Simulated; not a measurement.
This guess for Si₅P₃ is about to be relaxed.

```xyz
16
Lattice="3.6500 0.0000 0.0000 -1.8250 3.1610 0.0000 0.0000 0.0000 28.0600" Properties=species:S:1:pos:R:3 pbc="T T T"
Si    0.0000    0.0000   26.8843
Si    0.0000    0.0000    1.1757
Si    1.8250    1.0537    5.9207
Si    1.8250    1.0537    8.2693
Si    0.0000    2.1073   11.6589
Si    0.0000    2.1073    9.3103
Si    1.8250    1.0537   16.4011
Si    1.8250    1.0537   18.7497
Si    0.0000    2.1073   22.1393
Si    0.0000    2.1073   19.7907
P     1.8250    1.0537   26.0144
P     0.0000    2.1073    2.0456
P     0.0000    0.0000    5.0508
P     1.8250    1.0537   12.5288
P     0.0000    2.1073   15.5312
P     0.0000    0.0000   23.0092
```

Computed with DFT PBE, scalar-relativistic, plane waves, PAW. Cutoff 420 eV, Gaussian smearing, Γ-centred meshes. Cell and atoms relax first on a coarse mesh, the cell is then made exact in the group found at 0.06 to 0.08 Å, and last on a converged mesh; the steps can't lower the symmetry of their start. No spin polarisation.

A guess keeps its type if space group and coordination stay and the shape of the cell changes little (axis ratios within about 15 %, angles within 6°); the volume may change.

Problem. Will the relaxed cell still be of the starting type?

Solution. It keeps its type. The symmetry stays P-3m1 (No. 164). The volume per atom grows by 11.4 %, from 20.2 to 22.5 Å³. The shortest distance goes from 2.28 Å (Si–P) to 2.28 Å (Si–Si). The ratio c/a of the conventional cell changes by a factor of 1.14. Counting neighbours within 15 % of an atom's shortest distance, the start has P 3, Si 4 and the end P 3, Si 4.

The zero of energy is the elements' standard structures at the same level; no fitted shifts are applied. The references include black phosphorus.

Problem. At what energy does it end?

Solution. −0.081 eV/atom. It lies below the elements, which doesn't yet make it stable against other compounds or structures.

The last run used a 12×12×1 mesh (in the run's order of axes) for its 16-atom cell and Gaussian smearing of 0.02 eV. No dispersion correction is applied, so the spacing and binding between layers, chains or molecules are poorly described. The reference form of P is held partly by dispersion forces, which this level lacks. A later test with randomly moved atoms came back to the same energy, though modes that don't fit the test's cell weren't probed.

Cost: of two of the runs behind this (PBE cell relaxation; inputs of 16 atoms), the shorter took 79 s of wall time and the longer 6.4 min, on one thread of Intel Xeon at 2.5 GHz (Skylake/Cascade Lake). Launch command: `dft run input.yaml --threads 1 --pin off --max-ram 2560MiB --backend cpu --events-out ev --progress --plain --runs-dir out`. The hosts were shared, so the times are rough. The program was a development build.
